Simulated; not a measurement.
## Relaxing Zn₃N₂

All numbers below come from DFT PBE, scalar-relativistic, plane waves, PAW. Cutoff 420 eV, Γ-centred k mesh, Gaussian smearing, no spin polarisation in the final step.

The start is a random cell of Zn₃N₂ without symmetry, drawn with lower limits on the distances.

```
CELL_PARAMETERS angstrom
3.62996 0.00000 0.00000
0.16958 6.00404 0.00000
1.52037 1.53739 3.08357
ATOMIC_POSITIONS crystal
Zn 0.40174 0.58721 0.20457
Zn 0.21797 0.91544 0.90676
Zn 0.95350 0.91586 0.57623
N 0.23838 0.21726 0.37465
N 0.68725 0.48097 0.43945
```

Cell and atoms relax at zero pressure; the relaxation can't lower the symmetry of the start. After a coarse first stage the cell is made exact in the group found at 0.06 Å.

The zero of energy is the elements' standard structures at the same level (N₂ as a molecule); no fitted shifts are applied.

(1) Which crystal results?

(2) What are its volume, energy, density and gap?

Answers

(1) It ends in Imm2 (No. 44). Conventional cell: a = 3.400 Å, b = 10.006 Å, c = 5.342 Å. Around Zn on Wyckoff site d (2 atoms of the primitive cell) lie 3 N at 1.96–1.98 Å; Zn on Wyckoff site b (1 atom of the primitive cell) is coordinated by 2 N at 1.84 Å; N has 1 Zn at 1.84 Å and 3 Zn at 1.96–1.98 Å.

```cif
data_structure
_symmetry_space_group_name_H-M 'Imm2'
_symmetry_Int_Tables_number 44
_cell_length_a 3.3995
_cell_length_b 10.0064
_cell_length_c 5.3415
_cell_angle_alpha 90.000
_cell_angle_beta 90.000
_cell_angle_gamma 90.000
_cell_volume 181.70
loop_
_atom_site_label
_atom_site_type_symbol
_atom_site_symmetry_multiplicity
_atom_site_Wyckoff_symbol
_atom_site_fract_x
_atom_site_fract_y
_atom_site_fract_z
_atom_site_occupancy
Zn1 Zn 4 d 0.50000 0.73240 0.61784 1
Zn2 Zn 2 b 0.00000 0.50000 0.80824 1
N1 N 4 d 0.50000 0.81650 0.28580 1
```

(2) The volume per atom is 18.17 Å³. The density is 4.10 g/cm³, the energy over the elements is 0.09 eV/atom and the gap on the 14×14×14 mesh is 0 eV (a metal).

The final run used a 14×14×14 mesh on its 5-atom cell and 0.10 eV smearing. The k mesh leaves about 4 meV/atom of noise in metals. Symmetry constrained the relaxation, so the result can be a saddle point.

Closed-shell ions balance this formula, so the missing gap can be the error of a semilocal functional.

Cost: 2 runs of about 17 core-minutes in all, on Intel Xeon Platinum 8259CL (Skylake/Cascade Lake) (shared hosts).